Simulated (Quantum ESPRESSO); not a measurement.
## CrB: phonons with LDA

The system is CrB.

```
Cr B
1.0
     0.00000    2.07968    2.07968
     2.07968    0.00000    2.07968
     2.07968    2.07968    0.00000
Cr B
1 1
Direct
  0.50000 0.50000 0.50000
  0.00000 0.00000 0.00000
```

The cell was built by a generator and needn't be a form met in nature.

| Item | Value |
| --- | --- |
| Program | Quantum ESPRESSO 7.5 |
| Task | phonons |
| Functional | LDA |
| Potentials or basis | GBRV 1.5 LDA |
| Cutoff | 612 eV |
| Density cutoff | 4898 eV |
| k mesh | 9 × 9 × 9 |
| Occupations | cold, width 0.2 eV |
| Spin | collinear spin, ferromagnetic start |
| Starting moments | [3.0, 0.0] μB |
| Target pressure | 5 GPa |
| Form of the LDA correlation | PZ81 |
| Mixing beta | 0.3 |
| Most SCF iterations | 120 |
| SCF threshold | 4e-10 Ry |

```yaml
Relaxed_volume: 8.42 Å³/atom
Relaxed_cell: a = 2.877 Å, b = 2.877 Å, c = 2.877 Å, α = 60.00°, β = 60.00°, γ = 60.00°
Space_group_after_relaxing_to_0.05_Å: Fm-3m (No. 225)
Pressure_after_relaxing: 5.0 GPa
Band_gap_on_the_k_mesh: none (metal or under the smearing width)
Net_moment: 0.00 μB per cell
Absolute_moment: 0.00 μB per cell
Valence_electrons_inside_the_program's_atomic_spheres: Cr 11.28; B 2.06
Highest_phonon_frequency_at_Γ: 654 cm⁻¹
```

Step by step:
```csv
step,energy change (eV),largest force (eV/Å),pressure (GPa),volume (Å³)
1,0.0000,0.0000,-13.19,17.99
2,-0.0059,0.0000,14.14,16.37
3,-0.0345,0.0000,4.12,16.88
4,-0.0332,0.0000,4.96,16.83
5,-0.0331,0.0000,5.00,16.83
6,-0.0331,0.0000,5.01,16.83
```

Final structure:
```yaml
crystal:
  lattice:
    - [0.00000, 2.03407, 2.03407]
    - [2.03407, 0.00000, 2.03407]
    - [2.03407, 2.03407, 0.00000]
  atoms:
    - { symbol: Cr, position: [0.50000, 0.50000, 0.50000] }
    - { symbol: B, position: [0.00000, 0.00000, 0.00000] }
```

Levels at points of the mesh, in eV from the Fermi level:
Spin up:
| k point | band 5 | band 6 | band 7 | band 8 | band 9 | band 10 | band 11 | band 12 |
| --- | --- | --- | --- | --- | --- | --- | --- | --- |
| (0.00, 0.00, 0.00) | -12.15 | -1.49 | -1.49 | -1.49 | -0.57 | -0.57 | 4.35 | 4.35 |
Spin down:
```
           k point  band 6  band 7  band 8  band 9  band 10  band 11
(0.00, 0.00, 0.00)   -1.49   -1.49   -1.49   -0.57    -0.57     4.35
```

Phonon frequencies in cm⁻¹ (negative: imaginary):
| q point | frequencies |
| --- | --- |
| (0.000, 0.000, 0.000) | -6 -6 -6 654 654 654 |

Optical modes at Γ, degenerate ones joined:
```
cm⁻¹  components  symmetry  active in
 654           3       T1u         IR
```

Wall time 3.2 min on 1 thread of Intel(R) Xeon(R) Platinum 8559C (Emerald Rapids), on a shared host, peak memory 0.11 GiB.

Caveat: the mesh is thin for the phonons of a metal; the cell is more than 3 GPa from zero pressure, which shifts response properties; the starting moments collapsed, and a magnetic state may lie lower.
